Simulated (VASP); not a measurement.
# FeNi₃, energy at fixed spin moment: which settings are enough?

FeNi₃, Fm-3m (no. 225), 4 atoms in the cell. PBE, fixed spin moment; PAW potentials Ni, Fe (PBE set). VASP 6.6.1.

Wanted: energies at fixed moments within 2 meV/atom; moment left free within 0.12 muB per cell.

Volume against the source cell: 1.

POSCAR:
```
FeNi3
1.0
    0.0000000000      2.7903698700      2.7903698700
    2.7903698700      0.0000000000      2.7903698700
    2.7903698700      2.7903698700      0.0000000000
Ni Fe
3 1
Direct
    0.5000000000      0.5000000000      0.5000000000
    0.2500000000      0.2500000000      0.2500000000
    0.7500000000      0.7500000000      0.7500000000
    0.0000000000      0.0000000000      0.0000000000
```

The series start from Electronic algorithm: Normal; Cutoff (eV): 430; k-point spacing (1/Å): 0.22; Smearing: MP 0.1. Each series keeps the choices made before it, and each single choice may use up half of a tolerance. Times cover all steps of a run.

## Electronic algorithm

| Electronic algorithm | Energies at fixed moments, largest deviation (meV/atom) | Moment left free (muB per cell) | Time (s) |
|---|---|---|---|
| Normal | 0.0 | 4.40 | 156 |
| Fast | 0.0 | 4.40 | 153 |

Chosen: Normal; no other choice that stays within half of the tolerance saves 30 % of the time.

## Cutoff (eV)

| Cutoff (eV) | Energies at fixed moments, largest deviation (meV/atom) | Moment left free (muB per cell) | Time (s) |
|---|---|---|---|
| 300 | 1.1 | 4.40 | 109 |
| 360 | 1.0 | 4.40 | 112 |
| 430 | 0.1 | 4.40 | 156 |
| 520 | 0.0 | 4.40 | 182 |
| 600 (reference) | 0.0 | 4.40 | 192 |

Chosen: 430, the loosest value from which every tighter one stays within half of the tolerance.

## k-point spacing (1/Å)

| k-point spacing (1/Å) | Energies at fixed moments, largest deviation (meV/atom) | Moment left free (muB per cell) | Time (s) |
|---|---|---|---|
| 0.4 | 11.1 | 4.39 | 58 |
| 0.3 | 5.7 | 4.36 | 96 |
| 0.22 | 1.9 | 4.40 | 156 |
| 0.16 | 0.9 | 4.42 | 344 |
| 0.12 (reference) | 0.0 | 4.39 | 645 |

Chosen: 0.16.

## Smearing

| Smearing | Energies at fixed moments, largest deviation (meV/atom) | Moment left free (muB per cell) | Time (s) |
|---|---|---|---|
| MP 0.2 | 2.5 | 4.39 | 339 |
| MP 0.1 | 1.2 | 4.42 | 344 |
| MP 0.05 | 1.2 | 4.44 | 338 |
| tetrahedron (reference) | 0.0 | 4.32 | 355 |

Chosen: tetrahedron; the one before it in the list is off by more than half of the tolerance.

## All choices together

| Input | Energies at fixed moments, largest deviation (meV/atom) | Moment left free (muB per cell) | Time (s) |
|---|---|---|---|
| default cutoff, precision and threshold on a coarse mesh (naive) | 25.5 | 4.09 | 13 |
| chosen settings | 0.7 | 4.32 | 355 |
| reference settings throughout | 0.0 | 4.36 | 841 |

The tolerance is met.

Values of the reference run: Energies at fixed moments: 0, -125.3, -197.6, -242.1, -183.3, 63.16 meV/atom, against the smallest moment.

## The input

INCAR.step1:
```
  PREC = Accurate
  ENCUT = 430
  EDIFF = 1E-7
  NELM = 200
  ALGO = Normal
  ISMEAR = -5
  SIGMA = 0.05
  LREAL = False
  LASPH = True
  LMAXMIX = 4
  LORBIT = 11
  LWAVE = False
  LCHARG = False
  GGA = PE
  ISPIN = 2
  ISIF = 2
  NUPDOWN = 0.0
  MAGMOM = 0 0 0 0
```

INCAR.step2, as INCAR.step1 but for:
```
- NUPDOWN = 0.0
- MAGMOM = 0 0 0 0
+ NUPDOWN = 1.38
+ MAGMOM = 0.345 0.345 0.345 0.345
```

INCAR.step3 to INCAR.step6 change the same tags again: MAGMOM = 0.69 0.69 0.69 0.69, 1.035 1.035 1.035 1.035, 1.38 1.38 1.38 1.38, 1.725 1.725 1.725 1.725; NUPDOWN = 2.76, 4.14, 5.52, 6.9.

INCAR.step7, as INCAR.step6 but for:
```
- NUPDOWN = 6.9
```

KPOINTS:
```
Automatic mesh
0
Gamma
  13 13 13
  0 0 0
```

Commands (each step's output is kept before the next begins):
```
cat potpaw_PBE.64/Ni/POTCAR potpaw_PBE.64/Fe/POTCAR > POTCAR
cp INCAR.step1 INCAR
mpirun -np 4 vasp_std > vasp.out
rm WAVECAR CHG
cp INCAR.step2 INCAR
mpirun -np 4 vasp_std > vasp.out
rm WAVECAR CHG
cp INCAR.step3 INCAR
mpirun -np 4 vasp_std > vasp.out
rm WAVECAR CHG
cp INCAR.step4 INCAR
mpirun -np 4 vasp_std > vasp.out
rm WAVECAR CHG
cp INCAR.step5 INCAR
mpirun -np 4 vasp_std > vasp.out
rm WAVECAR CHG
cp INCAR.step6 INCAR
mpirun -np 4 vasp_std > vasp.out
rm WAVECAR CHG
cp INCAR.step7 INCAR
mpirun -np 4 vasp_std > vasp.out
```

Limits: Only the total moment is fixed, so points can lie on different arrangements of the site moments.

The chosen input took VASP 6.6.1 355 s on 4 cores (AMD EPYC 7R13 (Zen 3)), a shared host.
